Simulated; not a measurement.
**ThP (rocksalt): how the settings move a single-point run**

How sensitive is a single-point run of ThP (rocksalt) to its settings? A reference run comes first, then three runs with altered input.

Program: an electronic-structure code. Level of theory: reference: DFT PBE, scalar-relativistic, plane waves, PAW. These are calculated values, not measurements.

## Step 1: The structure to begin with

Symmetry: Fm-3m, No. 225, cubic system. The conventional cell has a = 5.827 Å, b = 5.827 Å, c = 5.827 Å, α = 90.00°, β = 90.00°, γ = 90.00°. Th (site symmetry m-3m) is surrounded by 6 P at 2.91 Å. Around P (site symmetry m-3m) lie 6 Th at 2.91 Å.

Coordinates:

```cif
data_structure
_symmetry_space_group_name_H-M 'Fm-3m'
_symmetry_Int_Tables_number 225
_cell_length_a 5.8270
_cell_length_b 5.8270
_cell_length_c 5.8270
_cell_angle_alpha 90.000
_cell_angle_beta 90.000
_cell_angle_gamma 90.000
_cell_volume 197.85
loop_
_atom_site_label
_atom_site_type_symbol
_atom_site_symmetry_multiplicity
_atom_site_Wyckoff_symbol
_atom_site_fract_x
_atom_site_fract_y
_atom_site_fract_z
_atom_site_occupancy
Th1 Th 4 b 0.50000 0.00000 0.00000 1
P1 P 4 a 0.00000 0.00000 0.00000 1
```

## Step 2: Reference

The input, input.yaml:

```yaml
crystal:
  lattice:
    - [0.0, 2.9135002735, 2.9135002735]
    - [2.9135002735, 0.0, 2.9135002735]
    - [2.9135002735, 2.9135002735, 0.0]
  atoms:
    - { symbol: Th, position: [0.5, 0.5, 0.5] }
    - { symbol: P, position: [0.0, 0.0, 0.0] }
basis:
  ecutwfc: 420
  ecutrho_ratio: 4
kpoints:
  mp_grid: { grid: [8, 8, 8] }
hamiltonian:
  xc: pbe
scf:
  occupations: { method: gaussian, width: 0.05 }
output:
  forces: true
  stress: true
  eigenvalues: true
```

On the command line:

```console
$ dft run input.yaml --threads 4 --pin off --max-ram 6144MiB --backend cpu --events-out ev --progress --plain --runs-dir out
```

From the output:

```text
[...]
Basis set: ecut = 420 eV, 941 PW (Γ), exchange–correlation on 60×60×60 points (8 copies of the dense FFT grid, shifted against one another)
[...]
k-points: 29 of 512
[...]
SCF iter   1: F=—  HF=-13992.486344 eV  |F-HF|=—  |Δ(HF+E_count)|=         —  Δρ=1.57e-3  dr2=6.58e-4  ethr=1.77e-3  ⟨swp⟩=5.8  Hψ=2030  notcnv=0
preconditioner: auto → none  [insulator: Δε(μ)=0.090 eV  Ē_g=11.238 eV  σ=0.050 eV  W_gap=0.78  n_scr=14 (ndim 8)  ℏωp=20.4 eV  f_vac=0.000  D(μ)=1.39/eV (n_scr^D=14)  ε∞_Penn≈4.3]
SCF iter   2: F=—  HF=-13992.485783 eV  |F-HF|=—  |Δ(HF+E_count)|=   5.61e-4  Δρ=7.26e-4  dr2=1.22e-4  ethr=3.87e-6  ⟨swp⟩=2.1  Hψ=925  notcnv=0  defer=4
[...]
SCF iter   5: F=-13992.485886 eV  HF=-13992.485886 eV  |F-HF|=3.38e-8  |Δ(HF+E_count)|=   3.74e-7  Δρ=1.43e-5  dr2=2.68e-8  ethr=7.56e-9  ⟨swp⟩=2.0  Hψ=497  notcnv=0  defer=4
SCF iter   6: F=-13992.485886 eV  HF=-13992.485886 eV  |F-HF|=8.73e-11  |Δ(HF+E_count)|=   3.89e-8  Δρ=3.23e-6  dr2=1.75e-9  ethr=1.58e-10  ⟨swp⟩=5.4  Hψ=1995  notcnv=0
[...]
SCF converged after 6 iterations
Free energy (F): -13992.485886 eV
[...]
E sigma→0 (E₀):  -13992.485008 eV
[...]
Fermi energy:    13.157734 eV
[...]
  P = ⅓ Tr σ = 1.8425 GPa (18.425 kbar)
[...]
```

Wall time 0.53 s (4 threads of Arm Neoverse V1, shared host); peak memory 0.33 GiB.

## Step 3: Again, with basis.precision f64, eigensolver.kind davidson, chi_scale 0.0

Edit input.yaml of step 2 so:

```diff
@@ -11,2 +11,3 @@
   ecutrho_ratio: 4
+  precision: f64
 kpoints:
@@ -17,2 +18,4 @@
   occupations: { method: gaussian, width: 0.05 }
+  eigensolver: { kind: davidson }
+  initial_density: { chi_scale: 0.0 }
 output:
@@ -20,2 +23 @@
   stress: true
-  eigenvalues: true
```

On the command line:

```console
$ dft run input.yaml --threads 4 --pin off --max-ram 6144MiB --backend cpu --events-out ev --progress --plain --runs-dir out
```

Log (excerpt; [...] marks lines left out):

```text
Warning: RAYON_NUM_THREADS=4 ignored (pool sized by the plan → 4); use --threads N
[...]
Pseudopotentials: kind: paw
Pseudopotential: Th, paw, valence charge 12, recommended cutoff 420 eV (normal), Th.paw
Pseudopotential: P, paw, valence charge 5, recommended cutoff 420 eV (normal), P.paw
Functional definition: PBE
[...]
Crystal: 2 atoms, lattice volume = 49.462 Å³
Basis set: ecut = 420 eV, 941 PW (Γ), exchange–correlation on 60×60×60 points (8 copies of the dense FFT grid, shifted against one another)
Bands: 13, of which v1, the nominal top of the filled ones, is band 9 counted from 1 (8 counted from 0)
Symmetry: 48 space group operations
Space group: Fm-3m (ITA 225), of the structure as read, at distance tolerance 3.7e-5 Å
k-points: 29 of 512
[...]
SCF iter   1: F=—  HF=-13992.912148 eV  |F-HF|=—  |Δ(HF+E_count)|=         —  Δρ=4.08e-2  dr2=1.81e0  ethr=1.00e-1  ⟨swp⟩=3.9  Hψ=1221  notcnv=0
[...]
SCF iter   8: F=-13992.485886 eV  HF=-13992.485886 eV  |F-HF|=3.93e-8  |Δ(HF+E_count)|=   2.87e-7  Δρ=6.53e-6  dr2=4.46e-8  ethr=1.28e-8  ⟨swp⟩=4.4  Hψ=907  notcnv=0
[...]
SCF converged after 8 iterations
Free energy (F): -13992.485886 eV
[...]
E sigma→0 (E₀):  -13992.485008 eV
Entropy (-TS):   -0.001756 eV (-0.878 meV/atom)
Fermi energy:    13.157804 eV
[...]
--- Forces (eV/Å), atoms counted from 1 ---
  atom   1  Th     0.00000000    -0.00000000    -0.00000000
  atom   2  P     -0.00000000     0.00000000     0.00000000
[...]
--- Stress (GPa, compression-positive) ---
        1.842904       0.000000       0.000000
       -0.000000       1.842904       0.000000
        0.000000      -0.000000       1.842904
  P = ⅓ Tr σ = 1.8429 GPa (18.429 kbar)
```

Run time: 0.62 s. Hardware: 4 threads of Arm Neoverse V1, shared host; peak memory 0.31 GiB.

With the changed arithmetic precision, solver and start the energy agrees within 0.5 meV/atom. Cost: 8 SCF cycles against 6.

## Step 4: Changing settings: basis.precision f64, eigensolver.kind davidson, preconditioner kerker_dos

Edit input.yaml of step 2 so:

```diff
@@ -11,2 +11,3 @@
   ecutrho_ratio: 4
+  precision: f64
 kpoints:
@@ -17,2 +18,4 @@
   occupations: { method: gaussian, width: 0.05 }
+  eigensolver: { kind: davidson }
+  mixing: { preconditioner: kerker_dos }
 output:
@@ -20,2 +23,5 @@
   stress: true
-  eigenvalues: true
+  write_density: true
+  write_potential: true
+  elf: true
+  volumetric_format: npy
```

On the command line:

```console
$ dft run input.yaml --threads 4 --pin off --max-ram 6144MiB --backend cpu --events-out ev --progress --plain --runs-dir out
```

Log (excerpt; [...] marks lines left out):

```text
Warning: RAYON_NUM_THREADS=4 ignored (pool sized by the plan → 4); use --threads N
[...]
Pseudopotentials: kind: paw
Pseudopotential: Th, paw, valence charge 12, recommended cutoff 420 eV (normal), Th.paw
Pseudopotential: P, paw, valence charge 5, recommended cutoff 420 eV (normal), P.paw
Functional definition: PBE
[...]
Crystal: 2 atoms, lattice volume = 49.462 Å³
Basis set: ecut = 420 eV, 941 PW (Γ), exchange–correlation on 60×60×60 points (8 copies of the dense FFT grid, shifted against one another)
Bands: 13, of which v1, the nominal top of the filled ones, is band 9 counted from 1 (8 counted from 0)
Symmetry: 48 space group operations
Space group: Fm-3m (ITA 225), of the structure as read, at distance tolerance 3.7e-5 Å
k-points: 29 of 512
[...]
SCF iter   1: F=—  HF=-13992.482993 eV  |F-HF|=—  |Δ(HF+E_count)|=         —  Δρ=1.43e-3  dr2=7.15e-4  ethr=1.77e-3  ⟨swp⟩=6.6  Hψ=1940  notcnv=0
[...]
the search or the solves at the SCF's close seem to have found levels that the self-consistency loop had missed (the run counts 1). By its estimate they hold under 1e-12 electrons; where the run keeps them, the occupations were computed again with them
[...]
SCF converged after 6 iterations
Free energy (F): -13992.485886 eV
[...]
E sigma→0 (E₀):  -13992.485008 eV
Entropy (-TS):   -0.001756 eV (-0.878 meV/atom)
Fermi energy:    13.157699 eV
[...]
--- Forces (eV/Å), atoms counted from 1 ---
  atom   1  Th     0.00000000    -0.00000000    -0.00000000
  atom   2  P     -0.00000000    -0.00000000     0.00000000
[...]
--- Stress (GPa, compression-positive) ---
        1.842499       0.000000      -0.000000
        0.000000       1.842499       0.000000
        0.000000      -0.000000       1.842499
  P = ⅓ Tr σ = 1.8425 GPa (18.425 kbar)
--- Band table (eV; the first three rows and the last of 29) ---
  k-point 0: bands = ["-26.3544", "-4.0489", "-4.0489", "-4.0489", "2.1069", "11.5088", "11.5088", "11.5088", "13.3531", "13.3531", "13.3531", "14.4280", "14.4770"]
[...]
```

Wall time 0.71 s (4 threads of Arm Neoverse V1, shared host); peak memory 0.32 GiB.

Same state: the changed arithmetic precision, solver and mixing leaves the energy within 0.5 meV/atom.

## Step 5: Again, with lower_state_search standard

Edit input.yaml of step 2 so:

```diff
@@ -17,2 +17,3 @@
   occupations: { method: gaussian, width: 0.05 }
+  lower_state_search: standard
 output:
@@ -20,2 +21 @@
   stress: true
-  eigenvalues: true
```

On the command line:

```console
$ dft run input.yaml --threads 4 --pin off --max-ram 6144MiB --backend cpu --events-out ev --progress --plain --runs-dir out
```

Log (excerpt; [...] marks lines left out):

```text
Warning: RAYON_NUM_THREADS=4 ignored (pool sized by the plan → 4); use --threads N
[...]
Pseudopotentials: kind: paw
Pseudopotential: Th, paw, valence charge 12, recommended cutoff 420 eV (normal), Th.paw
Pseudopotential: P, paw, valence charge 5, recommended cutoff 420 eV (normal), P.paw
Functional definition: PBE
[...]
Crystal: 2 atoms, lattice volume = 49.462 Å³
Basis set: ecut = 420 eV, 941 PW (Γ), exchange–correlation on 60×60×60 points (8 copies of the dense FFT grid, shifted against one another)
Bands: 13, of which v1, the nominal top of the filled ones, is band 9 counted from 1 (8 counted from 0)
Symmetry: 48 space group operations
Space group: Fm-3m (ITA 225), of the structure as read, at distance tolerance 3.7e-5 Å
k-points: 29 of 512
[...]
SCF iter   1: F=—  HF=-13992.486344 eV  |F-HF|=—  |Δ(HF+E_count)|=         —  Δρ=1.57e-3  dr2=6.58e-4  ethr=1.77e-3  ⟨swp⟩=5.8  Hψ=2030  notcnv=0
[...]
SCF iter   6: F=-13992.485886 eV  HF=-13992.485886 eV  |F-HF|=8.73e-11  |Δ(HF+E_count)|=   3.89e-8  Δρ=3.23e-6  dr2=1.75e-9  ethr=1.58e-10  ⟨swp⟩=3.0  Hψ=1508  notcnv=0
[...]
SCF converged after 6 iterations
Free energy (F): -13992.485886 eV
[...]
E sigma→0 (E₀):  -13992.485008 eV
Entropy (-TS):   -0.001756 eV (-0.878 meV/atom)
Fermi energy:    13.157734 eV
[...]
--- Forces (eV/Å), atoms counted from 1 ---
  atom   1  Th     0.00000000    -0.00000000     0.00000000
  atom   2  P     -0.00000000     0.00000000    -0.00000000
[...]
--- Stress (GPa, compression-positive) ---
        1.842475      -0.000000      -0.000000
        0.000000       1.842475       0.000000
        0.000000       0.000000       1.842475
  P = ⅓ Tr σ = 1.8425 GPa (18.425 kbar)
```

Run time: 0.51 s. Hardware: 4 threads of Arm Neoverse V1, shared host; peak memory 0.33 GiB.

The changed input (search for lower states) leaves the energy the same to the digits printed. Cost: the same number of cycles.

## Step 6: All runs together

```csv
run,ending,energy change,pressure (GPa),gap (eV),force (eV/Å),cycles,time
reference,converged,0,1.8,0.00,0.00,6,0.53 s (other work)
"1: basis.precision f64, eigensolver.kind davidson, chi_scale 0.0",converged,0.0 meV/atom,1.8,0.00,0.00,8,0.62 s
"2: basis.precision f64, eigensolver.kind davidson, preconditioner kerker_dos",converged,0.0 meV/atom,1.8,0.00,0.00,6,0.71 s
3: lower_state_search standard,converged,0.0 meV/atom,1.8,0.00,0.00,6,0.51 s
```

Times don't compare one to one where runs were asked for different outputs or read a saved state (see the inputs); cycles count all SCF loops of a run, searches for a lower state included, where those made up much of it.

Residual by cycle in the longest SCF loop of each run; runs are numbered as in the table. The quantity is the density residual dr2, in eV.

```csv
cycle,reference,run 1,run 2,run 3
1,6.6e-4,1.81,7.2e-4,6.6e-4
2,1.2e-4,0.307,2.1e-4,1.2e-4
3,3.0e-5,0.0187,1.4e-5,3.0e-5
4,1.3e-6,1.8e-4,6.7e-7,1.3e-6
5,2.7e-8,6.6e-5,1.3e-7,2.7e-8
6,1.7e-9,2.1e-5,1.3e-8,1.7e-9
7,-,2.2e-6,-,-
8,-,4.5e-8,-,-
```

**Reading.** Among the runs that keep the physical model, none moves the energy noticeably.
